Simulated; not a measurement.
This log comes from an electronic-structure code, run on GaB3Sb4, ordered on the zincblende lattice (Amm2) with 8 atoms a cell. The starting cell comes from a relaxation with PBE.

Starting structure:
```xyz
8
Lattice="3.8751 0.0000 0.0000 0.0000 3.9103 5.5473 0.0000 -3.9103 5.5473" Properties=species:S:1:pos:R:3 pbc="T T T"
B     0.0000    0.0000   -0.0192
B     1.9376   -1.9727    2.7799
B     1.9376    1.9727    2.7799
Ga    0.0000    0.0000    5.5266
Sb    1.9376    0.0000    1.3810
Sb    0.0000   -2.0820    4.0771
Sb    0.0000    2.0820    4.0771
Sb    1.9376    0.0000    7.1339
```

The log, with set-up remarks and timings taken out:
```
Crystal: 8 atoms, lattice volume = 168.114 Å³
Basis set: ecut = 500 eV, 4273 PW (Γ)
Bands: 50, of which v1, the nominal top of the filled ones, is band 41 counted from 1 (40 counted from 0)
Symmetry: 4 space group operations
Space group: Amm2 (ITA 38)
k-points: 28 of 96 (time reversal used)
preconditioner: auto → Kerker (q_TF=auto, 2.421 Å⁻¹)  [metal: Δε(μ)=0.026 eV  σ=0.020 eV  ℏωp=18.6 eV]
relax step 1: F+E_penalty+E_count = -30253.81891642 eV  max|allowed force component| = 2.540e-1 eV/Å  Δτ_max = 0.0000 Å  P = -1.516 GPa  Ω = 168.114 Å³
relax step 2: F+E_penalty+E_count = -30253.82844556 eV  max|allowed force component| = 2.665e-1 eV/Å  Δτ_max = 0.0256 Å  P = +0.776 GPa  Ω = 163.840 Å³
relax step 3: F+E_penalty+E_count = -30253.83563172 eV  max|allowed force component| = 8.958e-2 eV/Å  Δτ_max = 0.0190 Å  P = +0.199 GPa  Ω = 164.731 Å³
relax step 4: F+E_penalty+E_count = -30253.83701668 eV  max|allowed force component| = 5.391e-3 eV/Å  Δτ_max = 0.0058 Å  P = -0.002 GPa  Ω = 165.161 Å³
relax step 5: F+E_penalty+E_count = -30253.83702673 eV  max|allowed force component| = 2.225e-3 eV/Å  Δτ_max = 0.0008 Å  P = +0.002 GPa  Ω = 165.161 Å³
relax step 6: F+E_penalty+E_count = -30253.83667990 eV  max|allowed force component| = 2.243e-3 eV/Å  Δτ_max = 0.0000 Å  P = +0.000 GPa  Ω = 165.161 Å³  (SCF on a basis re-selected at this cell)
SCF converged after 5 iterations
Free energy (F): -30253.836680 eV
Internal energy: -30253.836245 eV  (E = F + TS)
E sigma→0 (E₀):  -30253.836463 eV
Entropy (-TS):   -0.000434 eV (-0.054 meV/atom)
Fermi energy:    10.080411 eV
--- Per-component energies (eV) ---
  E_band       = -756.094147
  E_kinetic    = 1077.693979
  E_local      = -8846.509000
  E_nonlocal   = 1919.636431
  E_hartree    = 4059.651036
  E_xc         = -662.492953
  E_vxc        = -588.498064
  E_paw        = -20658.763520
  E_vpaw       = -2473.504345
  E_vtau       = 35.784997
  E_ewald      = -7144.367923
  E_core_change = 1.315752
  E_smearing   = -0.000434
--- Forces (eV/Å), atoms counted from 1 ---
  atom   1  B       0.00000      0.00000      0.00052
  atom   2  B       0.00000      0.00224      0.00140
  atom   3  B       0.00000    -0.00224      0.00140
  atom   4  Ga      0.00000      0.00000    -0.00198
  atom   5  Sb      0.00000      0.00000    -0.00048
  atom   6  Sb      0.00000      0.00093      0.00037
  atom   7  Sb      0.00000    -0.00093      0.00037
  atom   8  Sb      0.00000      0.00000    -0.00158
--- Stress (GPa, compression-positive) ---
        0.002146       0.000000       0.000000
        0.000000       0.003366       0.000000
        0.000000       0.000000      -0.005111
  P = ⅓ Tr σ = 0.0001 GPa (0.001 kbar)
--- Relaxed structure (5 steps of the walk, 5 accepted, 1 SCFs on fresh bases) ---
  F+E_penalty+E_count = -30253.83667990 eV   max|allowed force component| = 2.243e-3 eV/Å
  cell:  # Å, volume = 165.1610 Å³
    - [3.858089, 0.000000, 0.000000]
    - [0.000000, 3.885471, 5.508858]
    - [0.000000, -3.885471, 5.508858]
  atoms:
    - { symbol: B, position: [0.000000, -0.001665, -0.001665] }
    - { symbol: B, position: [0.500000, -0.001818, 0.503001] }
    - { symbol: B, position: [0.500000, 0.503001, -0.001818] }
    - { symbol: Ga, position: [0.000000, 0.498528, 0.498528] }
    - { symbol: Sb, position: [0.500000, 0.124362, 0.124362] }
    - { symbol: Sb, position: [0.000000, 0.102530, 0.633247] }
    - { symbol: Sb, position: [0.000000, 0.633247, 0.102530] }
    - { symbol: Sb, position: [0.500000, 0.641815, 0.641815] }
```

Question: Reconstruct the input.

Answer:
```yaml
crystal:
  # lattice and atoms as above
kpoints:
  mp_grid: { grid: [6, 4, 4] }
hamiltonian:
  xc: r2scan
scf:
  occupations: { method: fermi_dirac, width: 0.02 }
relax:
  f_tol: 0.005
  cell: {}
```
The term E_vtau belongs to a meta-GGA, which reads the kinetic-energy density. The relax steps with a changing cell volume need the relax block with cell. Close relatives of this functional can't be ruled out from these lines alone. Keys that only write grids to files are left aside. Keys that aren't typed take their defaults; thresholds and the kind of smearing can't be read off these lines.

Run as `dft run input.yaml --threads 4 --pin off --max-ram 6451MiB --backend cpu --events-out ev --progress --plain --runs-dir out`. It took 75 s on 4 threads of Arm Neoverse V2 (shared host); peak host memory 0.87 GiB.

Computed, not measured; no magnetism was allowed, and whether the structure is a known phase isn't checked.
